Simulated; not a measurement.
# Notes on PdS2

```yaml
crystal:
  lattice:
    - [3.57432, 0.00000, 0.00000]
    - [-1.78716, 3.09545, 0.00000]
    - [0.00000, 0.00000, 4.85854]
  atoms:
    - { symbol: Pd, position: [0.00000, 0.00000, 0.00000] }
    - { symbol: S, position: [0.33333, 0.66667, 0.25000] }
    - { symbol: S, position: [0.66667, 0.33333, 0.75000] }
```

The numbers come from plane-wave PAW DFT: PBE, no spin polarisation, 420 eV, 11×11×7 Γ-centred k points, fermi-dirac occupations (width 0.0207 eV). Nothing was relaxed.

Problem. What do density and ELF say about some of the short contacts?

Solution. Pd–S at 2.39 Å: least valence density 0.58 e/Å³ and ELF 0.42 there. Both are smooth PAW fields, read partly inside the augmentation spheres.

Problem. What happens at the Fermi level?

Solution. It is a metal, with about 0.59 states/eV a cell as the mean within 0.25 eV of the Fermi level, mostly S p (69 %) and Pd d (24 %).

Problem. Which element gives electrons and which takes them?

Solution. Bader charges in e: Pd +0.50, S -0.25. In the mean Pd gives up most and S takes most.

Problem. Is the cell too large or too small?

Solution. The pressure is 2.4 GPa (compression positive), so with the atoms held at these fractions the cell would first expand.

Problem. Which atom feels the largest force, and which way?

Solution. The largest is on S2 (and as large on other atoms): 0.16 eV/Å, components (0.00, 0.00, 0.16). It makes 120° with the line to a nearest neighbour, Pd1 at 2.39 Å.

Origin: a known structure type with other elements, at an estimated volume, so it need not be a known compound.

Timing: the run behind this (3 atoms in its input) took 23 s on one thread (processor not recorded). The program was a development build.
